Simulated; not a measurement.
Level of theory: DFT PBE, scalar-relativistic, plane waves, PAW. Settings: cutoff 420 eV, Γ-centred meshes spaced at most about 0.3 Å⁻¹, and about 0.25 Å⁻¹ or finer for metals (2π included), Gaussian smearing. No spin polarisation.

Temperature and zero-point effects are left out.

Task: Order these relaxed structures of Sr₃CuH₂ by energy, lowest first, with the energy over the lowest of them.
1.

```
CELL_PARAMETERS angstrom
5.46027 0.00000 0.00000
-2.73014 4.72873 0.00000
0.00000 0.00000 7.11629
ATOMIC_POSITIONS crystal
Sr 0.00000 0.00000 0.50000
Sr 0.33333 0.66667 0.00000
Sr 0.33333 0.66667 0.50000
Cu 0.00000 0.00000 0.00000
H 0.66667 0.33333 0.34552
H 0.66667 0.33333 0.65448
```

2.

```
CELL_PARAMETERS angstrom
7.05013 0.00000 0.00000
-3.52506 6.10559 0.00000
0.00000 0.00000 3.57088
ATOMIC_POSITIONS crystal
Sr 0.50000 0.00000 0.00000
Sr 0.00000 0.50000 0.00000
Sr 0.50000 0.50000 0.00000
Cu 0.00000 0.00000 0.00000
H 0.33333 0.66667 0.50000
H 0.66667 0.33333 0.50000
```

3.

```
CELL_PARAMETERS angstrom
7.28914 0.00000 0.00000
-3.64457 6.31258 0.00000
0.00000 0.00000 4.58235
ATOMIC_POSITIONS crystal
Sr 0.32124 0.00000 0.00000
Sr 0.00000 0.32124 0.00000
Sr 0.67876 0.67876 0.00000
Cu 0.00000 0.00000 0.50000
H 0.00000 0.00000 0.82916
H 0.00000 0.00000 0.17084
```

Result: 3 (0 meV/atom), 2 (127 meV/atom), 1 (754 meV/atom). Forms: cell 3 P-62m; cell 2 P6/mmm; cell 1 P-6m2. Counting H atoms around Cu and Sr (those within 1.25 times the shortest such distance or 1.15 times the sum of covalent radii; the shortest distance is added where it is long for a bond; a slash parts the counts of unlike sites): cell 3 has Sr 2, Cu 2; cell 2 has Sr 4, Cu 12 from 4.4 Å; cell 1 has Sr 6 from 3.3 Å/6 from 4.0 Å, Cu 6 from 4.0 Å. All come from invented guesses.

With hydrogen, zero-point motion can shift such differences by 10 meV/atom or more. Cells relaxed within their symmetry can be saddle points. Some types were kept out of the candidates beforehand, so the set may lack a known form.
